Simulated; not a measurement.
Computed with DFT PBE, scalar-relativistic, plane waves, PAW. Each cell gets a short relaxation within its symmetry: 420 eV, a coarse mesh through Γ, smearing of 0.2 eV, at most 16 steps to 0.08 eV/Å and 0.8 GPa. No spin polarisation. Energies are free energies per atom, good to about 0.1 eV/atom between metallic cells, end volumes are rough, and groups of ends are read at 0.1 Å.

Two trial cells of Na₂In₂Sn₃, not yet relaxed:

A.

Space group I4/mmm (No. 139). a = 5.707 Å, b = 5.707 Å, c = 11.366 Å, α = 90.00°, β = 90.00°, γ = 90.00°
| atom | site | symmetry | x | y | z |
| --- | --- | --- | --- | --- | --- |
| Na | 4c | mmm. | 0.0000 | 0.5000 | 0.0000 |
| In | 4e | 4mm | 0.0000 | 0.0000 | 0.2555 |
| Sn | 4d | -4m2 | 0.0000 | 0.5000 | 0.2500 |
| Sn | 2b | 4/mmm | 0.5000 | 0.5000 | 0.0000 |

B.

Space group I-4m2 (No. 119). a = 6.706 Å, b = 6.706 Å, c = 8.121 Å, α = 90.00°, β = 90.00°, γ = 90.00°
```
atom  site  symmetry       x       y       z
  Na    4e      2mm. 0.0000  0.0000  0.2412
  In    4f      2mm. 0.5000  0.0000  0.0202
  Sn    2c      -4m2  0.0000  0.5000  0.2500
  Sn    2a      -4m2  0.0000  0.0000  0.0000
  Sn    2b      -4m2  0.0000  0.0000  0.5000
```

Task: Does the order of the two change on relaxation?

Result: As given, A is lower by 2.17 eV/atom. Relaxed, both fall into the same structure. A goes from I4/mmm at 26.4 Å³/atom to I4/mmm at 33.9 Å³/atom and gains 0.21 eV/atom. B goes from I-4m2 at 26.1 Å³/atom to I4/mmm at 34.0 Å³/atom and gains 2.38 eV/atom. The closest pair in A goes from In–Sn at 2.78 Å to In–Sn at 3.03 Å. The closest pair in B goes from Na–Sn at 1.96 Å to In–Sn at 3.02 Å. At the end, in A: Na has 4 Sn at 3.09–3.11 Å; In is surrounded by 5 Sn at 3.03–3.09 Å; around Sn on a site of symmetry -4m2 lie 4 In at 3.09 Å and 2 Na at 3.11 Å; 1 more site not described. The lowest end among all the guesses of this search lies 0.21 eV/atom under the better of the two.

Of two of the runs behind this (PBE cell relaxation; inputs of 7 atoms), the shorter took 47 s of wall time and the longer 3.3 min, on one thread of Arm Neoverse V1. Launch command: `dft run input.yaml --threads 1 --pin off --max-ram 2560MiB --backend cpu --events-out ev --progress --plain --runs-dir out`. The hosts were shared with other jobs. The program was a development build.
